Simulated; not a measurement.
Method: DFT PBE, scalar-relativistic, plane waves, PAW. Settings: cutoff 420 eV, Γ-centred meshes spaced at most about 0.3 Å⁻¹, and about 0.25 Å⁻¹ or finer for metals (2π included), Gaussian smearing. No spin polarisation.

Energies over the elements count from the elements' standard structures at the same level, with no fitted energy shifts. The references include grey tin.

All energies are static (0 K, no zero-point motion). Larger cells and other orderings weren't all tried, so the list isn't exhaustive. Kohn–Sham gaps at this level usually fall short of measured ones. The reference form of S is held partly by dispersion forces, which this level lacks.

A search for Cd3SnS4 gave 6 distinct relaxed structures. Coordination counts S atoms around Cd and Sn (those within 1.25 times the shortest such distance or 1.15 times the sum of covalent radii). Cells relaxed within their symmetry can be saddle points.

Task: What is the best candidate for Cd3SnS4?

Result: The one with Cd and Sn ordered on zinc blende sites, space group I-42m (No. 121), reached from: Cu3SbSe4 type (I-42m). It has a = 6.088 Å, c = 12.098 Å, 28.0 Å³/atom, a gap of 1.33 eV on the mesh. Cd on a site of symmetry -4 is surrounded by 4 S at 2.58 Å; Cd on a site of symmetry -42m has 4 S at 2.57 Å; Sn is surrounded by 4 S at 2.79 Å; S has 3 Cd at 2.57–2.58 Å and 1 Sn at 2.79 Å. Its energy over the elements is −0.520 eV/atom. It lies below the elements, which doesn't yet make it stable against other compounds or structures. An observed structure of this formula, if there is one, may be missing.

```
CELL_PARAMETERS angstrom
-3.04376 3.04376 6.04917
3.04376 -3.04376 6.04917
3.04376 3.04376 -6.04917
ATOMIC_POSITIONS crystal
Cd 0.25000 0.75000 0.50000
Cd 0.50000 0.50000 0.00000
Cd 0.75000 0.25000 0.50000
Sn 0.00000 0.00000 0.00000
S 0.13389 0.13389 0.53229
S 0.60160 0.60160 0.46771
S 0.39840 0.86611 0.00000
S 0.86611 0.39840 0.00000
```

Task: How much higher is the Pm-3m structure with 21.7 Å³/atom and coordination Cd 6, Sn 6 (reached from: Ba3SnS4 type (Pm-3m))?

Result: 33 meV/atom. It has no gap on its mesh.

Task: How much higher is the P4/mmm structure with 21.8 Å³/atom and coordination Cd 6, Sn 6 (reached from: Mg3ZnO4 type (P4/mmm))?

Result: 34 meV/atom. It has no gap on its mesh.
